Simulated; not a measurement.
# Structure optimisation: bismuth, diamond

Theory: DFT, PBE, plane waves (420 eV) with PAW, scalar-relativistic.

k-point mesh 8×8×8, Fermi-Dirac smearing 0.1 eV, no spin polarisation. Cell and atoms relax.

Starting structure:

```
CELL_PARAMETERS angstrom
0.00000 3.50330 3.50330
3.50330 0.00000 3.50330
3.50330 3.50330 0.00000
ATOMIC_POSITIONS crystal
Bi 0.12500 0.12500 0.12500
Bi 0.87500 0.87500 0.87500
```

**Question.** What cell does the relaxation end in?

**Answer.** Fd-3m with a = 7.294 Å; 48.51 Å³ per atom against 43.00 at the start (12.8 %).

**Question.** How much energy does the relaxation gain?

**Answer.** 69.7 meV per atom.

The PBE relaxation behind this (2 atoms in its input) took 17 s (wall time) on one thread (processor not recorded). The program was a development build.
